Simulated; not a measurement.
## AgRhF$_{4}$ (Cmmm) at 3 levels of theory

One geometry, relaxed with PBE; plane waves with PAW potentials, scalar-relativistic. No spin polarisation. Gaps are the least over mesh and band path; pressure is positive in compression, and isn't given for hybrids.

Space group Cmmm (No. 65). a = 7.520 Å, b = 7.981 Å, c = 3.159 Å, α = 90.00°, β = 90.00°, γ = 90.00°
| atom | site | symmetry | x | y | z |
| --- | --- | --- | --- | --- | --- |
| Ag | 2d | mmm | 0.0000 | 0.0000 | 0.5000 |
| Rh | 2b | mmm | 0.5000 | 0.0000 | 0.0000 |
| F | 4g | 2mm | 0.7657 | 0.0000 | 0.0000 |
| F | 4j | m2m | 0.5000 | 0.8397 | 0.5000 |

```json
{"level": "PBE", "cutoff (eV)": "420", "k mesh": "6×6×8", "gap (eV)": "0.71", "pressure (GPa)": "0.0"}
```

Question: What comes out on the same cell with r2SCAN, HSE06?

Answer:
| level | cutoff (eV) | k mesh | gap (eV) | pressure (GPa) |
| --- | --- | --- | --- | --- |
| r2SCAN | 500 | 6×6×8 | 1.10 | -3.7 |
| HSE06 | 420 | 4×4×8 | 2.70 | - |

The cell was found from a structure generator's guess, not taken from experiment.

Wall-clock times with 6 atoms in the input, where recorded: PBE single point, 1.7 min; PBE cell relaxation (2 runs), 70 s to 2.7 min each; r2SCAN single point, 2.5 min; HSE06 single point, 27 min. They ran on one thread of Arm Neoverse V1. This isn't a like-for-like benchmark. The hosts were shared, and the program was a development build.
